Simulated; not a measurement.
# Competing defect configurations in chalcopyrite MgSiP2, charge +1

Calculated with an electronic-structure code (density functional theory, PAW, plane waves); no spin–orbit coupling unless a column names it. Supercell Mg16Si15ZnP31, charge +1, a = 11.466 Å, b = 11.466 Å, c = 10.082 Å, α = 90.00°, β = 90.00°, γ = 90.00°, the single k point (¼, ¼, ¼) without its symmetry partners. All starts hold the same atoms, so total energies compare directly. Each was relaxed with PBEsol in a fixed cell; other functionals are single points on PBEsol atoms.

Starts (places in fractions of the cell):
- start 1: Zn started on a Si site and a P vacancy, 2.25 Å apart on the ideal sites at (0.500, 0.500, 0.500; 0.604, 0.625, 0.625)
- start 2: Zn started on a Si site and a P vacancy, 7.02 Å apart on the ideal sites at (0.500, 0.500, 0.500; 0.146, 0.125, 0.125)
- start 3: Zn started on a Si site and a P vacancy, 4.38 Å apart on the ideal sites at (0.500, 0.500, 0.500; 0.646, 0.625, 0.125)
- start 4: Zn started on a Si site and a P vacancy, 4.64 Å apart on the ideal sites at (0.500, 0.500, 0.500; 0.604, 0.125, 0.625)

**Question.** Which start is likely to end lowest, and by about how much?

**Answer.** PBEsol: start 1, by 0.99 eV over the next; r²SCAN: start 1, by 1.07 eV over the next; HSE06: start 1, by 1.14 eV over the next.

```csv
start,PBEsol energy above the lowest (eV),r²SCAN energy above the lowest (eV),HSE06 energy above the lowest (eV),"moment (μB; PBEsol, HSE06)",nearest atoms at the end (Å)
start 1,0.00,0.00,0.00,0 (no spin),"P 2.24, P 2.25, P 2.27, Mg 3.30"
start 2,1.46,1.57,1.67,0 (no spin),"P 2.31, P 2.32, P 2.33, P 2.33"
start 3,0.99,1.07,1.14,0 (no spin),"P 2.29, P 2.32, P 2.32, P 2.34"
start 4,1.12,1.18,1.27,0 (no spin),"P 2.28, P 2.30, P 2.32, P 2.34"
```

The functionals agree on the lowest. By HSE06 the Boltzmann weight of the second against the lowest is about 2e-06 at 1000 K, before site counts and vibrations. By HSE06, against the pair started farthest apart (start 2), the nearest (start 1) lies 1.67 eV lower; the far pair isn't yet free of its partner and images.

Nearest atoms count from the first placed atom, else from the first vacant site. Each end is a point of small forces, not tested as a minimum, and a lower structure may exist that no start reached.

Wall-clock times with 63 atoms in the input: r2SCAN single point (4 runs), 6.3 to 6.9 s each; PBEsol relaxation (4 runs), 14 to 21 s each; HSE06 single point (4 runs), 26 to 28 s each. They ran on one NVIDIA GB300 GPU, with 8 threads of Arm Neoverse V2. Launch command: `dft run in.yaml --threads 8 --pin off --max-ram 118750MiB --runs-dir r --events-out ev --progress --plain --backend cuda --devices 0,`. Each time covers all that its run computed. The hosts were shared with other jobs. The program was a development build.
